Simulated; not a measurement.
An input:

```yaml
crystal:
  lattice:
    - [0.0, 2.5150691244, 2.5150691244]
    - [2.5150691244, 0.0, 2.5150691244]
    - [2.5150691244, 2.5150691244, 0.0]
  atoms:
    - { symbol: Cu, position: [0.125, 0.125, 0.125] }
    - { symbol: Cu, position: [0.875, 0.875, 0.875] }
hamiltonian:
  xc: r2scan
  pseudopotentials:
    kind: paw
    paw:
      Cu: "pseudopotentials/Cu.paw"
basis:
  ecutwfc: 500
  fft_grid_basis: typed
kpoints:
  mp_grid: { grid: [12, 12, 12], shift: [0, 0, 0] }
magnetization:
  spin_polarized: false
scf:
  occupations: { method: fermi_dirac, width: 0.1 }
  lower_state_search: "off"
output:
  stress: true
  write_density: true
  write_potential: true
  elf: true
  volumetric_format: npy
```

Output

```
Engine: dft, x86_64-unknown-linux-gnu
Pseudopotentials: kind: paw
Pseudopotential: Cu, paw, valence charge 19, recommended cutoff 500 eV (meta_gga) 
Functional definition: r2SCAN
  parameter k0 = 0.174
  parameter k1 = 0.065
  parameter a1 = 4.9479
  exchange = r2scan_x(k0 = k0, k1 = k1, a1 = a1)
  correlation = r2scan_c
Crystal: 2 atoms, lattice volume = 31.819 Å³
Basis set: ecut = 500 eV, 869 PW (Γ), exchange–correlation on 108×108×108 points (64 copies of the dense FFT grid, shifted against one another)
Bands: 23, of which v1, the nominal top of the filled ones, is band 19 counted from 1 (18 counted from 0)
Symmetry: 48 space group operations
Space group: Fd-3m (ITA 227), of the structure as read, at distance tolerance 3.2e-5 Å
k-points: 72 of 1728
Non-local potential: Cu, projectors of the file, l = 0: 3, l = 1: 2, l = 2: 3, l = 3: 1
PAW form: soft (Blöchl's): semilocal exchange-correlation on the pseudo side does not see the compensation charge
PAW frozen core: Cu, regenerated for the run's functional (the file was generated under x = pbe(κ = 0.804, μ = 0.2195149727645171), c = pbe(β = 0.06672455060314922))
PAW one-centre angular grid: Cu, 590 points (default); XC on 160 Gauss nodes
Initial density: superposition of atomic densities (neutral atoms: chi_scale 0, normalization atom), corrected by the library's trained network
Initial wavefunctions: pseudopotential atomic-orbital guess
Functional: x = r2scan, c = r2scan; τ floored in thin density (d = 2e-4 eV/Å³)
SCF iter   1: F=-13259.904262 eV  HF=-13260.145407 eV  |F-HF|=2.41e-1  |Δ(HF+E_count)|=         —  Δρ=3.92e-2  dr2=2.85e-1  dr2_τ=3.39e-3  ethr=1.77e-3  ⟨swp⟩=5.2  Hψ=6671  notcnv=0
SCF iter   2: F=-13260.030600 eV  HF=-13260.118899 eV  |F-HF|=8.83e-2  |Δ(HF+E_count)|=   2.65e-2  Δρ=1.47e-2  dr2=2.54e-2  dr2_τ=2.87e-3  ethr=7.50e-4  ⟨swp⟩=2.5  Hψ=3625  notcnv=0
SCF iter   3: F=-13260.086119 eV  HF=-13260.100528 eV  |F-HF|=1.44e-2  |Δ(HF+E_count)|=   1.84e-2  Δρ=9.07e-3  dr2=2.10e-2  dr2_τ=8.44e-5  ethr=6.70e-5  ⟨swp⟩=2.0  Hψ=3601  notcnv=0
SCF iter   4: F=-13260.095378 eV  HF=-13260.095318 eV  |F-HF|=6.02e-5  |Δ(HF+E_count)|=   5.21e-3  Δρ=1.37e-3  dr2=8.47e-4  dr2_τ=1.93e-5  ethr=5.52e-5  ⟨swp⟩=1.2  Hψ=2314  notcnv=0
SCF iter   5: F=-13260.095767 eV  HF=-13260.095940 eV  |F-HF|=1.74e-4  |Δ(HF+E_count)|=   6.22e-4  Δρ=8.25e-4  dr2=3.28e-4  dr2_τ=1.88e-6  ethr=2.23e-6  ⟨swp⟩=2.0  Hψ=2738  notcnv=0
SCF iter   6: F=-13260.095917 eV  HF=-13260.095932 eV  |F-HF|=1.44e-5  |Δ(HF+E_count)|=   8.77e-6  Δρ=3.53e-4  dr2=4.48e-5  dr2_τ=6.82e-8  ethr=8.63e-7  ⟨swp⟩=2.5  Hψ=2564  notcnv=0
SCF iter   7: F=-13260.095929 eV  HF=-13260.095928 eV  |F-HF|=3.84e-7  |Δ(HF+E_count)|=   3.13e-6  Δρ=3.57e-5  dr2=4.45e-7  dr2_τ=1.03e-8  ethr=1.18e-7  ⟨swp⟩=2.5  Hψ=2426  notcnv=0
SCF iter   8: F=-13260.095929 eV  HF=-13260.095929 eV  |F-HF|=2.47e-8  |Δ(HF+E_count)|=   5.37e-7  Δρ=8.39e-6  dr2=1.42e-8  dr2_τ=3.96e-10  ethr=2.63e-10  ⟨swp⟩=8.9  Hψ=11465  notcnv=0
SCF 1 converged in 8 iterations: F = -13260.095929 eV  dr2 = 1.42e-8
SCF converged after 8 iterations
Free energy (F): -13260.095929 eV
Harris-Foulkes:  -13260.095929 eV  (|F-HF|=2.47e-8)
Internal energy: -13260.072297 eV  (E = F + TS)
E sigma→0 (E₀):  -13260.084113 eV
Entropy (-TS):   -0.023632 eV (-11.816 meV/atom)
Fermi energy:    11.067858 eV
--- Per-component energies (eV) ---
  E_band       = -975.639799
  E_kinetic    = 601.501663
  E_local      = -9975.118039  (includes V_loc(G=0)·N_el)
  E_nonlocal   = 797.789461
  E_hartree    = 4411.140193
  E_xc         = -165.602945
  E_vxc        = -246.599657  (∫ρ·V_xc dr)
  E_paw        = -3362.327468  (= ΣΔE_a)
  E_vpaw       = -993.469274  (= ΣTr[D̂ρ^β])
  E_aug_tail   = 0.000319  (compensation charges beyond the density's cutoff)
  E_vtau       = 17.967390  (kinetic-family band-sum trace: ∫τ·v_τ [+ j·A + Jᵃ·Aᵃ] dr)
  E_ewald      = -5566.853266
  E_core_change = -0.602216  (= ΣΔE_core)
  E_smearing   = -0.023632  (= −TS)
  E_closure    = -0.000000  (closes the sum)
  Σ components = -13260.095929   (vs F -13260.095929, Δ=0.00e0)
--- Stress (GPa, compression-positive) ---
       11.523487      -0.000000       0.000000
        0.000000      11.523487       0.000000
        0.000000       0.000000      11.523487
  P = ⅓ Tr σ = 11.5235 GPa (115.235 kbar)
--- Band table (eV; the first three rows and the last of 72) ---
  k-point 0: bands = ["-105.2850", "-105.2039", "-61.1721", "-61.1721", "-61.1721", "-60.9975", "-60.9975", "-60.9975", "3.5248", "7.2596", "7.2596", "7.2889", "7.2889", "7.2889", "8.7394", "8.7394", "8.7394", "9.5959", "9.5959", "22.5778", "22.5778", "22.5778", "23.2686"]
  k-point 1: bands = ["-105.2839", "-105.2049", "-61.1733", "-61.1733", "-61.1714", "-60.9983", "-60.9963", "-60.9963", "3.6550", "7.1727", "7.1727", "7.2941", "7.3999", "7.3999", "8.7045", "8.7327", "8.7327", "9.5977", "9.5977", "20.4475", "21.8392", "21.8392", "24.0935"]
  k-point 2: bands = ["-105.2809", "-105.2079", "-61.1764", "-61.1764", "-61.1696", "-61.0005", "-60.9932", "-60.9932", "4.0383", "7.1145", "7.1145", "7.3131", "7.5147", "7.5147", "8.6096", "8.7276", "8.7276", "9.5987", "9.5987", "17.9135", "20.9813", "20.9813", "24.1369"]
  k-point 71: bands = ["-105.2443", "-105.2443", "-61.2048", "-61.2048", "-61.0858", "-61.0858", "-60.9659", "-60.9659", "6.8443", "6.8443", "7.4766", "7.4766", "8.0028", "8.0028", "8.3073", "8.3073", "9.7777", "9.7777", "11.8925", "11.8925", "13.2659", "13.2659", "24.7696"]
```

Launched by

```sh
dft run input.yaml --threads 1 --pin off --max-ram 3584MiB --backend cpu --events-out ev --progress --plain --runs-dir out
```

On 1 thread of Intel(R) Xeon(R) Platinum 8259CL CPU @ 2.50GHz (Skylake/Cascade Lake) (shared host) this took about 15 s of wall time and 15 s of CPU time.
